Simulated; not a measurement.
Level of theory: DFT PBE, scalar-relativistic, plane waves, PAW. All cells share a 420 eV cutoff and Γ-centred k meshes spaced at most about 0.3 Å⁻¹ (about 0.25 or finer for metals, 2π included). No spin polarisation.

These are static total energies at zero pressure.

Two relaxed structures of NaLi₂:

A.

```xyz
3
Lattice="3.3473 0.0000 0.0000 -1.6737 2.8989 0.0000 0.0000 0.0000 7.9482" Properties=species:S:1:pos:R:3 pbc="T T T"
Na    0.0000    0.0000    0.0000
Li    0.0000    1.9326    2.7998
Li    1.6737    0.9663    5.1483
```

B.

```xyz
6
Lattice="0.0000 4.2901 4.2901 4.2901 0.0000 4.2901 4.2901 4.2901 0.0000" Properties=species:S:1:pos:R:3 pbc="T T T"
Na    0.0000    0.0000    0.0000
Na    2.1451    2.1451    2.1451
Li    5.3627    5.3627    5.3627
Li    5.3627    3.2176    3.2176
Li    3.2176    3.2176    5.3627
Li    3.2176    5.3627    3.2176
```

Question: Which would you expect to be lower, and how large is the difference?

Answer: B is lower, by 11 meV/atom. A has Na and Li ordered on fcc sites, space group P-3m1 (No. 164), 25.7 Å³/atom and no gap on its mesh; B has the cubic Laves (C15) type, space group Fd-3m (No. 227), 26.3 Å³/atom and no gap. Counting all near atoms (those within 1.25 times the shortest distance at each site; a plus sign parts nearer from farther groups), A has Na 12, Li 3+9 and B has Na 16, Li 6+6. Even the lower one lies +0.04 eV/atom against the reference forms of the elements (uncorrected), so neither is stable at this level. In A, Na is surrounded by 6 Na at 3.35 Å and 6 Li at 3.40 Å; around Li lie 3 Li at 3.04 Å, 6 Li at 3.35 Å and 3 Na at 3.40 Å. In B, Na is surrounded by 12 Li at 3.56 Å and 4 Na at 3.72 Å; Li is surrounded by 6 Li at 3.03 Å and 6 Na at 3.56 Å. Both come from invented guesses. Checks on A: no imaginary mode on a 3×3×1 q mesh.

The k mesh leaves some 4 meV/atom of noise in the energy of each metallic cell. Cells relaxed within their symmetry can be saddle points.
